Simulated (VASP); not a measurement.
Here is a VASP 6.6.1 calculation.

Contents of INCAR:

```
SYSTEM = MoSeS
PREC = Accurate
ENCUT = 600
EDIFF = 1E-6
ISMEAR = 0
SIGMA = 0.03
LREAL = .False.
LASPH = .True.
NELM = 120
ALGO = Normal
ISIF = 3
LWAVE = .False.
LCHARG = .False.
ISPIN = 2
MAGMOM = 1 0 0
LORBIT = 11
LMAXMIX = 4
METAGGA = R2SCAN
LMIXTAU = .True.
LUSE_VDW = .True.
IVDW_NL = 2
BPARAM = 11.95
CPARAM = 0.0093
IBRION = 2
NSW = 90
EDIFFG = -0.01
AMIX = 0.2
BMIX = 1E-4
AMIX_MAG = 0.8
BMIX_MAG = 1E-4
LATTICE_CONSTRAINTS = .TRUE. .TRUE. .FALSE.
KPAR = 2
```

Contents of KPOINTS:

```
regular mesh
0
Gamma
  12 12 1
  0 0 0
```

File POSCAR:

```
MoSeS
1.0
    3.4394182400      0.0000000000      0.0000000000
   -1.7197091200      2.9786235700      0.0000000000
    0.0000000000      0.0000000000     21.2290008000
Mo S Se
1 1 1
Direct
    0.0000000000      0.0000000000      0.5000000000
    0.3333333300      0.6666666700      0.5760516400
    0.3333333300      0.6666666700      0.4239483600
```

Potentials or basis: VASP PAW PBE potentials, release 64 (Mo_sv, S, Se).

Run with:

```sh
$ cat potpaw_PBE.64/Mo_sv/POTCAR potpaw_PBE.64/S/POTCAR potpaw_PBE.64/Se/POTCAR > POTCAR
$ mpirun -np 2 vasp_std > vasp.out
```

Problem. Estimate the relaxed volume.

Solution. 64.29 Å³/atom.

Problem. What does it give for the net moment?

Solution. 0.00 μB per cell.

Problem. Predict the band gap on the k mesh.

Solution. 1.67 eV, indirect (least direct gap 1.69 eV).

Problem. What does it give for the relaxed cell?

Solution. a = 3.239 Å, b = 3.239 Å, c = 21.229 Å, α = 90.00°, β = 90.00°, γ = 120.00°.

Forces on the atoms (eV/Å):
```
Mo   0.000  0.000  0.001
S    0.000  0.000  0.002
Se   0.000  0.000 -0.003
```

Caveat: the PAW data sets were made with another functional, which shifts forces and pressure a little. r2SCAN opens gaps a little over a GGA but as a rule still falls short of measured ones.

Timing: the VASP run behind this (3 atoms in its input) took 56 min of wall time on 2 MPI ranks of Intel Xeon Platinum 8488C (Sapphire Rapids). The host was shared with other jobs.
